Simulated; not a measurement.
# TaN/MgO/TiC: conductance against the thickness of the layer, part 5 of 7

Aim: the conductance of TaN/MgO/TiC junctions as the barrier thickens. The lower electrode is TaN rock salt(111), the upper one TiC rock salt(111); the barrier is MgO rock salt(111) (O and O faces). In the first transport cell, after relaxation, the nearest pair of electrode and barrier is Ta–O at 1.94 Å, along the normal, at the lower face and C–O at 1.33 Å, along the normal, at the upper one. All share a net of side 3.125 Å, which strains the lower electrode by +0.0 %, the upper one by +2.1 % and the barrier by +4.0 %, against typed lattice constants near PBE's. The first steps treat the bulk electrodes alone.

PBE DFT, plane waves, PAW files (the session's first sound run).

So far, transmission at the Fermi level (a spin, zone mean): step 5 (the open system: T(E)) 4.9e-5; step 6 (conductance, atomic planes in the barrier 5, gap between the electrodes 7.83 Å) 6.9e-4; step 7 (conductance on a fine mesh, 37 atoms) 4.6e-5. Also channels of the lower lead: step 5 1.88; step 7 1.85.

### 8. Conductance, atomic planes in the barrier 9, gap between the electrodes 12.69 Å

Level of this step: PBE DFT, plane waves, PAW files; ballistic transmission by layer matching between semi-infinite leads.

System of this step: TaN/MgO/TiC. The cell holds 39 atoms: 8 Ta, 7 N, 5 O, 4 Mg, 8 C and 7 Ti. Cell: a = 3.125 Å, b = 3.125 Å, c = 62.164 Å, α = 90.0°, β = 90.0°, γ = 120.0°. Regions: left electrode, 15 atoms (8 Ta and 7 N); barrier, 9 atoms (5 O and 4 Mg); right electrode, 15 atoms (8 C and 7 Ti). Vacuum lies along c.

Barrier layers are added or taken out in the middle, and the relaxed faces stay.

The input, input.yaml:

```yaml
crystal:
  lattice:
    - [3.125, 0.0, 0.0]
    - [-1.5625, 2.7063293868, 0.0]
    - [0.0, 0.0, 62.1643336001]
  atoms:
    - { symbol: Ta, position: [0.33333333, 0.66666667, 0.1126047622] }
    - { symbol: "N", position: [0.66666667, 0.33333333, 0.133083636] }
    - { symbol: Ta, position: [0.0, 0.0, 0.1535625097] }
    - { symbol: "N", position: [0.33333333, 0.66666667, 0.1740413835] }
    - { symbol: Ta, position: [0.66666667, 0.33333333, 0.1945202573] }
    - { symbol: "N", position: [0.0, 0.0, 0.2149991311] }
    - { symbol: Ta, position: [0.33333333, 0.66666667, 0.2354780049] }
    - { symbol: "N", position: [0.66666667, 0.33333333, 0.2559568787] }
    - { symbol: Ta, position: [0.0, 0.0, 0.2764357525] }
    - { symbol: "N", position: [0.33333333, 0.66666667, 0.2969146263] }
    - { symbol: Ta, position: [0.66666667, 0.33333333, 0.3173935] }
    - { symbol: "N", position: [0.0, 0.0, 0.3378723738] }
    - { symbol: Ta, position: [0.33333333, 0.66666667, 0.3583512476] }
    - { symbol: "N", position: [0.66666667, 0.33333333, 0.3788301214] }
    - { symbol: Ta, position: [0.0, 0.0, 0.4012472505] }
    - { symbol: O, position: [0.0, 0.0, 0.4324172012] }
    - { symbol: Mg, position: [0.33333333, 0.66666667, 0.4485921768] }
    - { symbol: O, position: [0.66666667, 0.33333333, 0.4693170414] }
    - { symbol: Mg, position: [0.0, 0.0, 0.4876891691] }
    - { symbol: O, position: [0.33333333, 0.66666667, 0.508381468] }
    - { symbol: Mg, position: [0.66666667, 0.33333333, 0.5267535957] }
    - { symbol: O, position: [0.0, 0.0, 0.5474458946] }
    - { symbol: Mg, position: [0.33333333, 0.66666667, 0.5660195733] }
    - { symbol: O, position: [0.66666667, 0.33333333, 0.5840642086] }
    - { symbol: C, position: [0.66666667, 0.33333333, 0.6053827988] }
    - { symbol: Ti, position: [0.0, 0.0, 0.6288419278] }
    - { symbol: C, position: [0.33333333, 0.66666667, 0.648730644] }
    - { symbol: Ti, position: [0.66666667, 0.33333333, 0.6686193601] }
    - { symbol: C, position: [0.0, 0.0, 0.6885080763] }
    - { symbol: Ti, position: [0.33333333, 0.66666667, 0.7083967924] }
    - { symbol: C, position: [0.66666667, 0.33333333, 0.7282855086] }
    - { symbol: Ti, position: [0.0, 0.0, 0.7481742247] }
    - { symbol: C, position: [0.33333333, 0.66666667, 0.7680629409] }
    - { symbol: Ti, position: [0.66666667, 0.33333333, 0.7879516571] }
    - { symbol: C, position: [0.0, 0.0, 0.8078403732] }
    - { symbol: Ti, position: [0.33333333, 0.66666667, 0.8277290894] }
    - { symbol: C, position: [0.66666667, 0.33333333, 0.8476178055] }
    - { symbol: Ti, position: [0.0, 0.0, 0.8675065217] }
    - { symbol: C, position: [0.33333333, 0.66666667, 0.8873952378] }
kpoints:
  mp_grid: { grid: [12, 12, 1] }
scf:
  occupations: { method: fermi_dirac, width: 0.1 }
  max_iter: 150
hamiltonian:
  xc: pbe
output:
  transmission:
    kmesh: [30, 30]
    e_range: [-0.26, 0.27]
    de: 0.0375
    leads: [[6, 8], [31, 33]]
```

On the command line:

```bash
$ dft run input.yaml --threads 4 --pin off --max-ram 12288MiB --backend cpu --events-out ev --progress --plain --runs-dir out
```

Numbers of over 12 decimals in the logs are rounded to 6 here.

The program printed:

```text
[...]
Crystal: 39 atoms, lattice volume = 525.741 Å³
Basis set: ecut = 420 eV, 10191 PW (Γ)
Bands: 202, of which v1, the nominal top of the filled ones, is band 163 counted from 1 (162 counted from 0)
Symmetry: 6 space group operations
[...]
k-points: 19 of 144 (time reversal used)
[...]
channels       : 1.846667e0 a spin
[...]
slowest decay  : 0.0250 /Å at (0.3333, 0.3333)
[...]
filled         : 16.1 meV over the level at which it is neutral
    channels       : 4.233333e-1 a spin
[...]
slowest decay  : 0.0177 /Å at (0.1333, 0.0000)
  junction   : crystal 0 to crystal 1, 17.06 to 46.42 Å
    transmission   : 3.513013e-6 a spin
[...]
resistance     : 3.0910e2 Ω µm² beyond half of each lead's own
[key lines of the parts left out:]
SCF converged after 13 iterations
Free energy (F): -112211.003571 eV
Fermi energy:    11.404523 eV
```

The job ended after 3.7 min (4 threads of Arm Neoverse V2, shared host; peak memory 3.2 GiB).

G = 3.2e9 S/m² (1/G = 309 Ω µm²), 0.071 times the step before of this kind. The largest error estimate is 27 %, from the leads' potential steps. In the worse lead the potential repeats within 28 meV, which the program flags as too much for a lead, so G carries that doubt.

### 9. Conductance, atomic planes in the barrier 13, gap between the electrodes 17.55 Å

System of this step: TaN/MgO/TiC. The cell holds 43 atoms: 8 Ta, 7 N, 7 O, 6 Mg, 8 C and 7 Ti. Cell: a = 3.125 Å, b = 3.125 Å, c = 67.021 Å, α = 90.0°, β = 90.0°, γ = 120.0°. Regions: left electrode, 15 atoms (8 Ta and 7 N); barrier, 13 atoms (7 O and 6 Mg); right electrode, 15 atoms (8 C and 7 Ti). Vacuum lies along c.

Barrier layers are added or taken out in the middle, and the relaxed faces stay.

The input, input.yaml:

```yaml
crystal:
  lattice:
    - [3.125, 0.0, 0.0]
    - [-1.5625, 2.7063293868, 0.0]
    - [0.0, 0.0, 67.0211616949]
  atoms:
    - { symbol: Ta, position: [0.33333333, 0.66666667, 0.1044446235] }
    - { symbol: "N", position: [0.66666667, 0.33333333, 0.123439453] }
    - { symbol: Ta, position: [0.0, 0.0, 0.1424342826] }
    - { symbol: "N", position: [0.33333333, 0.66666667, 0.1614291121] }
    - { symbol: Ta, position: [0.66666667, 0.33333333, 0.1804239417] }
    - { symbol: "N", position: [0.0, 0.0, 0.1994187712] }
    - { symbol: Ta, position: [0.33333333, 0.66666667, 0.2184136007] }
    - { symbol: "N", position: [0.66666667, 0.33333333, 0.2374084303] }
    - { symbol: Ta, position: [0.0, 0.0, 0.2564032598] }
    - { symbol: "N", position: [0.33333333, 0.66666667, 0.2753980894] }
    - { symbol: Ta, position: [0.66666667, 0.33333333, 0.2943929189] }
    - { symbol: "N", position: [0.0, 0.0, 0.3133877484] }
    - { symbol: Ta, position: [0.33333333, 0.66666667, 0.332382578] }
    - { symbol: "N", position: [0.66666667, 0.33333333, 0.3513774075] }
    - { symbol: Ta, position: [0.0, 0.0, 0.3721700327] }
    - { symbol: O, position: [0.0, 0.0, 0.401081188] }
    - { symbol: Mg, position: [0.33333333, 0.66666667, 0.4160840103] }
    - { symbol: O, position: [0.66666667, 0.33333333, 0.4353070043] }
    - { symbol: Mg, position: [0.0, 0.0, 0.4523477576] }
    - { symbol: O, position: [0.33333333, 0.66666667, 0.4715405459] }
    - { symbol: Mg, position: [0.66666667, 0.33333333, 0.4885812991] }
    - { symbol: O, position: [0.0, 0.0, 0.5077740875] }
    - { symbol: Mg, position: [0.33333333, 0.66666667, 0.5248148407] }
    - { symbol: O, position: [0.66666667, 0.33333333, 0.544007629] }
    - { symbol: Mg, position: [0.0, 0.0, 0.5610483822] }
    - { symbol: O, position: [0.33333333, 0.66666667, 0.5802411706] }
    - { symbol: Mg, position: [0.66666667, 0.33333333, 0.597468869] }
    - { symbol: O, position: [0.0, 0.0, 0.6142058621] }
    - { symbol: C, position: [0.0, 0.0, 0.6339795563] }
    - { symbol: Ti, position: [0.33333333, 0.66666667, 0.6557386707] }
    - { symbol: C, position: [0.66666667, 0.33333333, 0.6741861096] }
    - { symbol: Ti, position: [0.0, 0.0, 0.6926335485] }
    - { symbol: C, position: [0.33333333, 0.66666667, 0.7110809874] }
    - { symbol: Ti, position: [0.66666667, 0.33333333, 0.7295284263] }
    - { symbol: C, position: [0.0, 0.0, 0.7479758652] }
    - { symbol: Ti, position: [0.33333333, 0.66666667, 0.7664233041] }
    - { symbol: C, position: [0.66666667, 0.33333333, 0.784870743] }
    - { symbol: Ti, position: [0.0, 0.0, 0.8033181819] }
    - { symbol: C, position: [0.33333333, 0.66666667, 0.8217656209] }
    - { symbol: Ti, position: [0.66666667, 0.33333333, 0.8402130598] }
    - { symbol: C, position: [0.0, 0.0, 0.8586604987] }
    - { symbol: Ti, position: [0.33333333, 0.66666667, 0.8771079376] }
    - { symbol: C, position: [0.66666667, 0.33333333, 0.8955553765] }
kpoints:
  mp_grid: { grid: [12, 12, 1] }
scf:
  occupations: { method: fermi_dirac, width: 0.1 }
  max_iter: 150
hamiltonian:
  xc: pbe
output:
  transmission:
    kmesh: [30, 30]
    e_range: [-0.26, 0.27]
    de: 0.0375
    leads: [[6, 8], [35, 37]]
```

The program printed:

```text
[...]
Crystal: 43 atoms, lattice volume = 566.817 Å³
Basis set: ecut = 420 eV, 10975 PW (Γ)
Bands: 222, of which v1, the nominal top of the filled ones, is band 179 counted from 1 (178 counted from 0)
Symmetry: 6 space group operations
[...]
k-points: 19 of 144 (time reversal used)
[...]
channels       : 1.846667e0 a spin
[...]
slowest decay  : 0.0249 /Å at (0.3333, 0.3333)
[...]
filled         : 16.1 meV over the level at which it is neutral
    channels       : 4.233333e-1 a spin
[...]
slowest decay  : 0.0177 /Å at (0.1333, 0.0000)
  junction   : crystal 0 to crystal 1, 17.31 to 51.28 Å
    transmission   : 2.077458e-7 a spin
[...]
resistance     : 5.2492e3 Ω µm² beyond half of each lead's own
[key lines of the parts left out:]
SCF converged after 13 iterations
Free energy (F): -117199.138936 eV
Fermi energy:    11.302163 eV
```

The job ended after 4.3 min (4 threads; peak memory 3.7 GiB; 16 min of CPU time).

G = 1.9e8 S/m² (1/G = 5249 Ω µm²), 0.059 times the step before of this kind. The largest error estimate is 18 %, from the leads' potential steps. In the worse lead the potential repeats within 28 meV, which the program flags as too much for a lead, so G carries that doubt.

### 10. Conductance on a fine mesh, atomic planes in the barrier 15, gap between the electrodes 19.98 Å

System of this step: TaN/MgO/TiC. The cell holds 45 atoms: 8 Ta, 7 N, 8 O, 7 Mg, 8 C and 7 Ti. Its edges and angles: a = 3.125 Å, b = 3.125 Å, c = 69.450 Å, α = 90.0°, β = 90.0°, γ = 120.0°. Regions: left electrode, 15 atoms (8 Ta and 7 N); barrier, 15 atoms (8 O and 7 Mg); right electrode, 15 atoms (8 C and 7 Ti). Vacuum lies along c.

Barrier layers are added or taken out in the middle, and the relaxed faces stay.

The input, input.yaml:

```yaml
crystal:
  lattice:
    - [3.125, 0.0, 0.0]
    - [-1.5625, 2.7063293868, 0.0]
    - [0.0, 0.0, 69.4495757423]
  atoms:
    - { symbol: Ta, position: [0.33333333, 0.66666667, 0.1007925524] }
    - { symbol: "N", position: [0.66666667, 0.33333333, 0.1191231977] }
    - { symbol: Ta, position: [0.0, 0.0, 0.137453843] }
    - { symbol: "N", position: [0.33333333, 0.66666667, 0.1557844884] }
    - { symbol: Ta, position: [0.66666667, 0.33333333, 0.1741151337] }
    - { symbol: "N", position: [0.0, 0.0, 0.1924457791] }
    - { symbol: Ta, position: [0.33333333, 0.66666667, 0.2107764244] }
    - { symbol: "N", position: [0.66666667, 0.33333333, 0.2291070697] }
    - { symbol: Ta, position: [0.0, 0.0, 0.2474377151] }
    - { symbol: "N", position: [0.33333333, 0.66666667, 0.2657683604] }
    - { symbol: Ta, position: [0.66666667, 0.33333333, 0.2840990058] }
    - { symbol: "N", position: [0.0, 0.0, 0.3024296511] }
    - { symbol: Ta, position: [0.33333333, 0.66666667, 0.3207602964] }
    - { symbol: "N", position: [0.66666667, 0.33333333, 0.3390909418] }
    - { symbol: Ta, position: [0.0, 0.0, 0.35915652] }
    - { symbol: O, position: [0.0, 0.0, 0.3870567511] }
    - { symbol: Mg, position: [0.33333333, 0.66666667, 0.401534976] }
    - { symbol: O, position: [0.66666667, 0.33333333, 0.4200858078] }
    - { symbol: Mg, position: [0.0, 0.0, 0.4365307042] }
    - { symbol: O, position: [0.33333333, 0.66666667, 0.4550523863] }
    - { symbol: Mg, position: [0.66666667, 0.33333333, 0.4714972827] }
    - { symbol: O, position: [0.0, 0.0, 0.4900189649] }
    - { symbol: Mg, position: [0.33333333, 0.66666667, 0.5064638613] }
    - { symbol: O, position: [0.66666667, 0.33333333, 0.5249855435] }
    - { symbol: Mg, position: [0.0, 0.0, 0.5414304399] }
    - { symbol: O, position: [0.33333333, 0.66666667, 0.5599521221] }
    - { symbol: Mg, position: [0.66666667, 0.33333333, 0.5763970185] }
    - { symbol: O, position: [0.0, 0.0, 0.5949187007] }
    - { symbol: Mg, position: [0.33333333, 0.66666667, 0.6115440054] }
    - { symbol: O, position: [0.66666667, 0.33333333, 0.6276957632] }
    - { symbol: C, position: [0.66666667, 0.33333333, 0.6467780389] }
    - { symbol: Ti, position: [0.0, 0.0, 0.6677763115] }
    - { symbol: C, position: [0.33333333, 0.66666667, 0.6855787066] }
    - { symbol: Ti, position: [0.66666667, 0.33333333, 0.7033811017] }
    - { symbol: C, position: [0.0, 0.0, 0.7211834968] }
    - { symbol: Ti, position: [0.33333333, 0.66666667, 0.7389858918] }
    - { symbol: C, position: [0.66666667, 0.33333333, 0.7567882869] }
    - { symbol: Ti, position: [0.0, 0.0, 0.774590682] }
    - { symbol: C, position: [0.33333333, 0.66666667, 0.7923930771] }
    - { symbol: Ti, position: [0.66666667, 0.33333333, 0.8101954722] }
    - { symbol: C, position: [0.0, 0.0, 0.8279978673] }
    - { symbol: Ti, position: [0.33333333, 0.66666667, 0.8458002624] }
    - { symbol: C, position: [0.66666667, 0.33333333, 0.8636026575] }
    - { symbol: Ti, position: [0.0, 0.0, 0.8814050525] }
    - { symbol: C, position: [0.33333333, 0.66666667, 0.8992074476] }
kpoints:
  mp_grid: { grid: [12, 12, 1] }
scf:
  occupations: { method: fermi_dirac, width: 0.1 }
  max_iter: 150
hamiltonian:
  xc: pbe
output:
  transmission:
    kmesh: [30, 30]
    e_range: [-0.26, 0.27]
    de: 0.0375
    leads: [[6, 8], [37, 39]]
```

The program printed:

```text
[...]
Crystal: 45 atoms, lattice volume = 587.354 Å³
Basis set: ecut = 420 eV, 11417 PW (Γ)
Bands: 232, of which v1, the nominal top of the filled ones, is band 187 counted from 1 (186 counted from 0)
Symmetry: 6 space group operations
[...]
k-points: 19 of 144 (time reversal used)
[...]
channels       : 1.846667e0 a spin
[...]
slowest decay  : 0.0250 /Å at (0.3333, 0.3333)
[...]
filled         : 16.1 meV over the level at which it is neutral
    channels       : 4.233333e-1 a spin
[...]
slowest decay  : 0.0177 /Å at (0.1333, 0.0000)
  junction   : crystal 0 to crystal 1, 17.06 to 53.71 Å
    transmission   : 5.874383e-8 a spin
[...]
resistance     : 1.8520e4 Ω µm² beyond half of each lead's own
[key lines of the parts left out:]
SCF converged after 13 iterations
Free energy (F): -119693.206740 eV
Fermi energy:    11.256401 eV
```

Elapsed: 4.6 min, on 4 threads; peak memory 3.9 GiB.

G = 5.4e7 S/m² (1/G = 18520 Ω µm²), 0.28 times the step before of this kind. The largest error estimate is 22 %, from the leads' potential steps. In the worse lead the potential repeats within 28 meV, which the program flags as too much for a lead, so G carries that doubt.

### 11. Conductance on a fine mesh, atomic planes in the barrier 17, gap between the electrodes 22.4 Å

System of this step: TaN/MgO/TiC. The cell holds 47 atoms: 8 Ta, 7 N, 9 O, 8 Mg, 8 C and 7 Ti. Cell: a = 3.125 Å, b = 3.125 Å, c = 71.878 Å, α = 90.0°, β = 90.0°, γ = 120.0°. Regions: left electrode, 15 atoms (8 Ta and 7 N); barrier, 17 atoms (9 O and 8 Mg); right electrode, 15 atoms (8 C and 7 Ti). Vacuum lies along c.

Barrier layers are added or taken out in the middle, and the relaxed faces stay.

The input, input.yaml:

```yaml
crystal:
  lattice:
    - [3.125, 0.0, 0.0]
    - [-1.5625, 2.7063293868, 0.0]
    - [0.0, 0.0, 71.8779897897]
  atoms:
    - { symbol: Ta, position: [0.33333333, 0.66666667, 0.0973872533] }
    - { symbol: "N", position: [0.66666667, 0.33333333, 0.1150985937] }
    - { symbol: Ta, position: [0.0, 0.0, 0.1328099341] }
    - { symbol: "N", position: [0.33333333, 0.66666667, 0.1505212744] }
    - { symbol: Ta, position: [0.66666667, 0.33333333, 0.1682326148] }
    - { symbol: "N", position: [0.0, 0.0, 0.1859439551] }
    - { symbol: Ta, position: [0.33333333, 0.66666667, 0.2036552955] }
    - { symbol: "N", position: [0.66666667, 0.33333333, 0.2213666359] }
    - { symbol: Ta, position: [0.0, 0.0, 0.2390779762] }
    - { symbol: "N", position: [0.33333333, 0.66666667, 0.2567893166] }
    - { symbol: Ta, position: [0.66666667, 0.33333333, 0.274500657] }
    - { symbol: "N", position: [0.0, 0.0, 0.2922119973] }
    - { symbol: Ta, position: [0.33333333, 0.66666667, 0.3099233377] }
    - { symbol: "N", position: [0.66666667, 0.33333333, 0.3276346781] }
    - { symbol: Ta, position: [0.0, 0.0, 0.3470223362] }
    - { symbol: O, position: [0.0, 0.0, 0.3739799517] }
    - { symbol: Mg, position: [0.33333333, 0.66666667, 0.3879690266] }
    - { symbol: O, position: [0.66666667, 0.33333333, 0.4058931143] }
    - { symbol: Mg, position: [0.0, 0.0, 0.4217824162] }
    - { symbol: O, position: [0.33333333, 0.66666667, 0.4396783391] }
    - { symbol: Mg, position: [0.66666667, 0.33333333, 0.455567641] }
    - { symbol: O, position: [0.0, 0.0, 0.473463564] }
    - { symbol: Mg, position: [0.33333333, 0.66666667, 0.4893528659] }
    - { symbol: O, position: [0.66666667, 0.33333333, 0.5072487889] }
    - { symbol: Mg, position: [0.0, 0.0, 0.5231380907] }
    - { symbol: O, position: [0.33333333, 0.66666667, 0.5410340137] }
    - { symbol: Mg, position: [0.66666667, 0.33333333, 0.5569233156] }
    - { symbol: O, position: [0.0, 0.0, 0.5748192386] }
    - { symbol: Mg, position: [0.33333333, 0.66666667, 0.5907085405] }
    - { symbol: O, position: [0.66666667, 0.33333333, 0.6086044634] }
    - { symbol: Mg, position: [0.0, 0.0, 0.6246680785] }
    - { symbol: O, position: [0.33333333, 0.66666667, 0.6402741455] }
    - { symbol: C, position: [0.33333333, 0.66666667, 0.6587117223] }
    - { symbol: Ti, position: [0.66666667, 0.33333333, 0.6790005635] }
    - { symbol: C, position: [0.0, 0.0, 0.6962015007] }
    - { symbol: Ti, position: [0.33333333, 0.66666667, 0.7134024378] }
    - { symbol: C, position: [0.66666667, 0.33333333, 0.730603375] }
    - { symbol: Ti, position: [0.0, 0.0, 0.7478043122] }
    - { symbol: C, position: [0.33333333, 0.66666667, 0.7650052493] }
    - { symbol: Ti, position: [0.66666667, 0.33333333, 0.7822061865] }
    - { symbol: C, position: [0.0, 0.0, 0.7994071237] }
    - { symbol: Ti, position: [0.33333333, 0.66666667, 0.8166080608] }
    - { symbol: C, position: [0.66666667, 0.33333333, 0.833808998] }
    - { symbol: Ti, position: [0.0, 0.0, 0.8510099352] }
    - { symbol: C, position: [0.33333333, 0.66666667, 0.8682108723] }
    - { symbol: Ti, position: [0.66666667, 0.33333333, 0.8854118095] }
    - { symbol: C, position: [0.0, 0.0, 0.9026127467] }
kpoints:
  mp_grid: { grid: [12, 12, 1] }
scf:
  occupations: { method: fermi_dirac, width: 0.1 }
  max_iter: 150
hamiltonian:
  xc: pbe
output:
  transmission:
    kmesh: [30, 30]
    e_range: [-0.26, 0.27]
    de: 0.0375
    leads: [[6, 8], [39, 41]]
```

The program printed:

```text
[...]
Crystal: 47 atoms, lattice volume = 607.892 Å³
Basis set: ecut = 420 eV, 11785 PW (Γ)
Bands: 242, of which v1, the nominal top of the filled ones, is band 195 counted from 1 (194 counted from 0)
Symmetry: 6 space group operations
[...]
k-points: 19 of 144 (time reversal used)
[...]
channels       : 1.846667e0 a spin
[...]
slowest decay  : 0.0249 /Å at (0.3333, 0.3333)
[...]
filled         : 16.1 meV over the level at which it is neutral
    channels       : 4.233333e-1 a spin
[...]
slowest decay  : 0.0177 /Å at (0.1333, 0.0000)
  junction   : crystal 0 to crystal 1, 17.31 to 56.14 Å
    transmission   : 1.692871e-8 a spin
[...]
resistance     : 6.3980e4 Ω µm² beyond half of each lead's own
[key lines of the parts left out:]
SCF converged after 13 iterations
Free energy (F): -122187.274859 eV
Fermi energy:    11.213745 eV
```

Run time: 5.3 min. Hardware: 4 threads; peak memory 4.2 GiB.

G = 1.6e7 S/m² (1/G = 63980 Ω µm²), 0.29 times the step before of this kind. The largest error estimate is 21 %, from the leads' potential steps. In the worse lead the potential repeats within 28 meV, which the program flags as too much for a lead, so G carries that doubt.

(Part 5 of 7 ends here.)

[Logs are printed without paths, hosts, clocks, repeated set-up lines and the standing remarks that a program may print on its own settings, such as how far it seeks lower states.]

[Hosts, paths, dates, database ids (printed as entryN), source tags and the programs' standing remarks are cut or masked in the printed files.]
